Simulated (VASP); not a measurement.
# MgTe (P2_1) in VASP: single point with r2SCAN

Aim: the single point of MgTe with r2SCAN.

All numbers are computed with VASP 6.6.1; they aren't measurements. Logs are shortened: lines on timing, memory, paths and dates and some standing lists are left out, and cuts for length are marked.

### Step 1. The cell of the first run

The structure is monoclinic, space group P2_1 (No. 4). The conventional cell has a = 4.557 Å, b = 7.455 Å, c = 4.578 Å, α = 90.00°, β = 119.54°, γ = 90.00°. Mg (site symmetry 1) is surrounded by 4 Te at 2.80 Å. Around Te (site symmetry 1) lie 4 Mg at 2.80 Å.

The cell was built by a generator and needn't be a form met in nature.

### Step 2. Single point, r2SCAN (shear_xy strain -1.1%)

The input, POSCAR:

```
MgTe
1.0
    4.5776356483     -0.0242614689      0.0000000000
   -2.3098288726      3.9764794951      0.0000000000
    0.0000000000      0.0000000000      7.4550892570
Mg Te
2 2
Direct
    0.3329164660      0.6666392773     -0.0006093774
    0.6670835340      0.3333607227      0.4993906226
    0.3362578537      0.6667228731      0.3756093774
    0.6637421463      0.3332771269      0.8756093774
```

The input, INCAR.step1:

```
PREC = Accurate
ENCUT = 520
ISMEAR = 0
SIGMA = 0.01
LREAL = False
LASPH = True
NELM = 100
NBANDS = 16
GGA = PE
ALGO = Normal
EDIFF = 1E-4
LWAVE = True
LCHARG = False
```

The input, INCAR.step2:

```
PREC = Accurate
ENCUT = 520
EDIFF = 1E-6
ISMEAR = 0
SIGMA = 0.01
LREAL = False
LASPH = True
NELM = 100
ALGO = Normal
ISIF = 2
LWAVE = False
LCHARG = False
METAGGA = R2SCAN
LMIXTAU = True
NBANDS = 16
ISTART = 1
```

The input, KPOINTS:

```
Automatic mesh
0
Gamma
  6 6 4
```

Potentials or basis: VASP PAW PBE potentials, release 64 (Mg, Te).

Launch:

```sh
$ cat potpaw_PBE.64/Mg/POTCAR potpaw_PBE.64/Te/POTCAR > POTCAR
$ cp INCAR.step1 INCAR
$ mpirun -np 1 vasp_std > vasp.out
$ cp INCAR.step2 INCAR
$ mpirun -np 1 vasp_std > vasp.out
```

OUTCAR:

```text
PREC = Accurate
   ENCUT = 520
   EDIFF = 1E-6
   ISMEAR = 0
   LREAL = False
   LASPH = True
   NELM = 100
   ISIF = 2
   METAGGA = R2SCAN
   ISTART = 1

 ion  position               nearest neighbor table
   1  0.333  0.667  0.999-   4 2.80   4 2.80   4 2.80   3 2.80
   2  0.667  0.333  0.499-   3 2.80   3 2.80   3 2.80   4 2.80
   3  0.336  0.667  0.376-   2 2.80   2 2.80   2 2.80   1 2.80
   4  0.664  0.333  0.876-   1 2.80   1 2.80   1 2.80   2 2.80

  LATTYP: Found a simple monoclinic cell.
 ALAT       =     4.5566407471
 B/A-ratio  =     1.6360932693
 C/A-ratio  =     1.0046216489
 COS(beta)  =    -0.4930887881

  Lattice vectors:

 A1 = (   2.2678067757,   3.9522180262,   0.0000000000)
 A2 = (   0.0000000000,   0.0000000000,  -7.4550892570)
 A3 = (  -4.5776356483,   0.0242614689,   0.0000000000)

Analysis of symmetry for initial positions (statically):
=====================================================================
 Subroutine PRICEL returns:
 Original cell was already a primitive cell.

 Routine SETGRP: Setting up the symmetry group for a
 simple monoclinic supercell.

 Subroutine GETGRP returns: Found  2 space group operations
 (whereof  1 operations were pure point group operations)
 out of a pool of  4 trial point group operations.

The static configuration has the point symmetry C_1 .
 The point group associated with its full space group is C_2 .

Analysis of symmetry for dynamics (positions and initial velocities):
=====================================================================
 Subroutine PRICEL returns:
 Original cell was already a primitive cell.

 Routine SETGRP: Setting up the symmetry group for a
 simple monoclinic supercell.

 Subroutine GETGRP returns: Found  2 space group operations
 (whereof  1 operations were pure point group operations)
 out of a pool of  4 trial point group operations.

The dynamic configuration has the point symmetry C_1 .
 The point group associated with its full space group is C_2 .

 Subroutine INISYM returns: Found  2 space group operations
 (whereof  1 operations are pure point group operations),
 and found     1 'primitive' translations

----------------------------------------------------------------------------------------

                                     Primitive cell

  volume of cell :     135.2863

  direct lattice vectors                    reciprocal lattice vectors
     4.577635648 -0.024261469  0.000000000     0.219127998  0.127285499  0.000000000
    -2.309828873  3.976479495  0.000000000     0.001336953  0.252255326  0.000000000
     0.000000000  0.000000000  7.455089257     0.000000000  0.000000000  0.134136556

  length of vectors
     4.577699941  4.598662696  7.455089257     0.253414044  0.252258869  0.134136556

  position of ions in fractional coordinates (direct lattice)
     0.332916466  0.666639277  0.999390623
     0.667083534  0.333360723  0.499390623
     0.336257854  0.666722873  0.375609377
     0.663742146  0.333277127  0.875609377

  ion indices of the primitive-cell ions
   primitive index   ion index
                 1           1
                 2           2
                 3           3
                 4           4

----------------------------------------------------------------------------------------

 KPOINTS: Automatic mesh

Automatic generation of k-mesh.
 Grid dimensions read from file:
 generate k-points for:    6    6    4

 Generating k-lattice:

  Cartesian coordinates                     Fractional coordinates (reciprocal lattice)
     0.036521333  0.021214250  0.000000000     0.166666667  0.000000000  0.000000000
     0.000222826  0.042042554  0.000000000    -0.000000000  0.166666667  0.000000000
     0.000000000  0.000000000  0.033534139     0.000000000  0.000000000  0.250000000

  Length of vectors
     0.042235674  0.042043145  0.033534139

  Shift w.r.t. Gamma in fractional coordinates (k-lattice)
     0.000000000  0.000000000  0.000000000

 Subroutine IBZKPT returns following result:
 ===========================================

 Found     60 irreducible k-points:

 Following reciprocal coordinates:
            Coordinates               Weight
  0.000000  0.000000  0.000000      1.000000
  0.166667 -0.000000  0.000000      2.000000
  0.333333 -0.000000  0.000000      2.000000
  0.500000 -0.000000  0.000000      1.000000
  0.000000  0.166667  0.000000      2.000000
  0.166667  0.166667  0.000000      2.000000
[... 16 lines left out ...]
  0.333333 -0.000000  0.250000      4.000000
  0.500000 -0.000000  0.250000      2.000000
 [... further k-points ...]
   k-points           NKPTS =     60   k-points in BZ     NKDIM =     60   number of bands    NBANDS=     16
   number of dos      NEDOS =    301   number of ions     NIONS =      4
   total plane-waves  NPLWV =  72576
   dimension x,y,z NGX =    36 NGY =   36 NGZ =   56
   dimension x,y,z NGXF=    72 NGYF=   72 NGZF=  112
   ions per type =               2   2
   NGX,Y,Z   is equivalent  to a cutoff of  13.07, 13.01, 12.49 a.u.
   NGXF,Y,Z  is equivalent  to a cutoff of  26.15, 26.03, 24.98 a.u.
 SYSTEM =  unknown system
   PREC   = accura    normal or accurate (medium, high low for compatibility)
   ISTART =      1    job   : 0-new  1-cont  2-samecut
   ICHARG =      0    charge: 1-file 2-atom 10-const
   ISPIN  =      1    spin polarized calculation?
   LNONCOLLINEAR =      F non collinear calculations
   LSORBIT =      F    spin-orbit coupling
   LASPH  =      T    aspherical Exc in radial PAW
   ENCUT  =  520.0 eV  38.22 Ry    6.18 a.u.   8.51  8.55 13.86*2*pi/ulx,y,z
   NELM   =    100;   NELMIN=  2; NELMDL=  0     # of ELM steps
   EDIFF  = 0.1E-05   stopping-criterion for ELM
   LREAL  =      F    real-space projection
   EDIFFG = 0.1E-04   stopping-criterion for IOM
   NSW    =      0    number of steps for IOM
   IBRION =     -1    ionic relax: 0-MD 1-quasi-New 2-CG
   NFREE  =      0    steps in history (QN), initial steepest desc. (CG)
   ISIF   =      2    stress and relaxation
   ISYM   =      2    0-nonsym 1-usesym 2-fastsym
   POTIM  = 0.5000    time-step for ionic-motion
   TEBEG  =    0.0;   TEEND  =   0.0 temperature during run
   PSTRESS=    0.0 pullay stress
   NELECT =      16.0000    total number of electrons
   NUPDOWN=      -1.0000    fix difference up-down
   EMIN   =  10.00;   EMAX   =-10.00  energy-range for DOS
   EFERMI =   0.00;   METHOD = LEGACY
   ISMEAR =     0;   SIGMA  =   0.01  broadening in eV -4-tet -1-fermi 0-gaus
   EFERMI_NEDOS =   21; number of points for ismear=-14 and -15
   IALGO  =     38    algorithm
   IMIX   =      4    mixing-type and parameters
     AMIX     =   0.40;   BMIX     =  1.00
     AMIX_MAG =   1.60;   BMIX_MAG =  1.00
  volume/ion in A,a.u.               =      33.82       228.24
  Fermi-wavevector in a.u.,A,eV,Ry     =   0.803582  1.518550  8.785883  0.645744
  Thomas-Fermi vector in A             =   1.911477
   LORBIT       =      0    0 simple, 1 ext, 2 COOP (PROOUT), +10 PAW based schemes
   METAGGA = R2SCAN    functional components
   LHFCALC =     F    Hartree Fock is set to
   AEXX    =    0.0000 exact exchange contribution
   IVDW    =     0    specifies the selected vdW correction
   LEPSILON=     F    determine dielectric tensor
   LRPA    =     F    only Hartree local field effects (RPA)
 non-spin polarized calculation
 Gauss-broadening in eV      SIGMA  =   0.01
  energy-cutoff  :      520.00
  volume of cell :      135.29
 maximum number of plane-waves:      3677
 NGX is ok and might be reduce to    36
   NGX = 17   NGY = 17   NGZ = 27

 number of electron      16.0000001 magnetization

 Free energy of the ion-electron system (eV)
  ---------------------------------------------------
  ext. energy  EPLUGINS =         0.00000000
  ---------------------------------------------------
  free energy    TOTEN  =       -63.36007553 eV

  energy without entropy =      -63.36007553  energy(sigma->0) =      -63.36007553

 E-fermi :   1.7381     XC(G=0):  -8.1747

 val. band max:        1.6496227578   @ k =   0.0000   0.0000   0.0000
 cond. band min:       4.7743207761   @ k =   0.0000   0.0000   0.0000
 fundamental gap:      3.1246980183
 Fermi energy:         1.7381400893

 k-point     1 :       0.0000    0.0000    0.0000
  band No.  band energies     occupation
      1      -8.8857      2.00000
      2      -8.2541      2.00000
      3      -1.6250      2.00000
      4       1.1092      2.00000
      5       1.1753      2.00000
      6       1.6076      2.00000
[... 8 lines left out ...]
     15       8.4470      0.00000
     16       9.3488      0.00000

 k-point     2 :       0.1667   -0.0000    0.0000
  band No.  band energies     occupation
      1      -8.7627      2.00000
      2      -8.1863      2.00000
      3      -1.4454      2.00000
      4       0.3319      2.00000
      5       0.7593      2.00000
      6       0.8782      2.00000
[... 8 lines left out ...]
     15       8.5099      0.00000
     16       8.9454      0.00000

 k-point     3 :       0.3333   -0.0000    0.0000
  band No.  band energies     occupation
      1      -8.4686      2.00000
      2      -8.0661      2.00000
      3      -1.1475      2.00000
      4      -0.6609      2.00000
      5      -0.3865      2.00000
      6       0.5095      2.00000
[... 8 lines left out ...]
     15       9.2041      0.00000
     16      10.1833      0.00000

 k-point     4 :       0.5000   -0.0000    0.0000
  band No.  band energies     occupation
      1      -8.2665      2.00000
      2      -8.0416      2.00000
      3      -1.4308      2.00000
      4      -0.9425      2.00000
      5      -0.3326      2.00000
      6       0.3551      2.00000
[... 8 lines left out ...]
     15       9.3570      0.00000
     16      10.6824      0.00000
[... 324 lines left out ...]
 k-point    22 :       0.1667   -0.0000    0.2500
  band No.  band energies     occupation
      1      -8.6885      2.00000
      2      -8.2828      2.00000
      3      -1.1620      2.00000
      4       0.3221      2.00000
      5       0.5171      2.00000
      6       0.9580      2.00000
[... 8 lines left out ...]
     15       8.7308      0.00000
     16       9.1618      0.00000

 k-point    23 :       0.3333   -0.0000    0.2500
  band No.  band energies     occupation
      1      -8.4137      2.00000
      2      -8.1294      2.00000
      3      -1.2349      2.00000
      4      -0.7438      2.00000
      5      -0.1096      2.00000
      6       0.6027      2.00000
[... 8 lines left out ...]
     15       9.6244      0.00000
     16      10.0992      0.00000

 k-point    24 :       0.5000   -0.0000    0.2500
  band No.  band energies     occupation
      1      -8.2333      2.00000
      2      -8.0741      2.00000
      3      -1.5409      2.00000
      4      -1.2017      2.00000
      5       0.0777      2.00000
      6       0.4522      2.00000
[... 8 lines left out ...]
     15      10.8356      0.00000
     16      10.8834      0.00000

 [... further k-points ...]
[... 5 lines left out ...]
  --------------------------------------------------------------------------------------
  -------------------------------------------------------------------------------------
  Total       -0.0898974     -0.0861497     -0.0798211      0.1157572      0.0000000      0.0000000
  in kB       -1.0646431     -1.0202591     -0.9453108      1.3708971      0.0000000      0.0000000
  external PRESSURE =      -1.0100710 kB  Pullay stress =       0.0000000 kB

 VOLUME and BASIS-vectors are now :
 -----------------------------------------------------------------------------
  energy-cutoff  :      520.00
  volume of cell :      135.29
      direct lattice vectors                 reciprocal lattice vectors
     4.577635648 -0.024261469  0.000000000     0.219127998  0.127285499  0.000000000
    -2.309828873  3.976479495  0.000000000     0.001336953  0.252255326  0.000000000
     0.000000000  0.000000000  7.455089257     0.000000000  0.000000000  0.134136556

 POSITION                                       TOTAL-FORCE (eV/Angst)
 -----------------------------------------------------------------------------------
     -0.01585      2.64280      7.45055        -0.000091      0.000066      0.000506
      2.28366      1.30942      3.72300         0.000091     -0.000066      0.000506
     -0.00075      2.64305      2.80020        -0.000838      0.000087     -0.000506
      2.26856      1.30917      6.52775         0.000838     -0.000087     -0.000506
 -----------------------------------------------------------------------------------
    total drift:                               -0.000000     -0.000000      0.000856

  FREE ENERGIE OF THE ION-ELECTRON SYSTEM (eV)
  ---------------------------------------------------
  free  energy   TOTEN  =       -63.3600755329 eV

  energy  without entropy=      -63.3600755329  energy(sigma->0) =      -63.36007553
```

Wall time 3.9 min (1 thread of Intel Xeon Platinum 8488C (Sapphire Rapids), shared host); peak memory 0.36 GiB.

What came out:

| Quantity | Value |
| --- | --- |
| Free energy | -63.3601 eV |
| Pressure | -0.1 GPa |
| Band gap on the k mesh | 3.12 eV, direct |

Levels at points of the mesh, in eV from the valence-band top:
| k point | band 6 | band 7 | band 8 | band 9 | band 10 | band 11 |
| --- | --- | --- | --- | --- | --- | --- |
| (0.00, 0.00, 0.00) | -0.04 | -0.02 | 0.00 | 3.12 | 3.55 | 5.73 |
| (0.50, 0.00, 0.00) | -1.29 | -0.99 | -0.50 | 3.56 | 4.33 | 4.64 |
| (0.00, 0.50, 0.00) | -1.25 | -1.01 | -0.46 | 3.61 | 4.39 | 4.68 |
| (0.50, 0.50, 0.00) | -1.21 | -1.03 | -0.43 | 3.66 | 4.44 | 4.72 |
| (0.00, 0.00, 0.50) | -0.30 | -0.25 | -0.25 | 4.06 | 4.06 | 6.00 |
| (0.50, 0.00, 0.50) | -0.94 | -0.91 | -0.91 | 3.67 | 3.67 | 4.73 |
| (0.00, 0.50, 0.50) | -0.92 | -0.90 | -0.90 | 3.68 | 3.68 | 4.75 |
| (0.50, 0.50, 0.50) | -0.91 | -0.86 | -0.86 | 3.69 | 3.69 | 4.76 |

Caveat: the PAW data sets were made with another functional, which shifts forces and pressure a little; spin-orbit coupling is left out, which moves the levels of the heavy elements. A k mesh can miss the band edges.
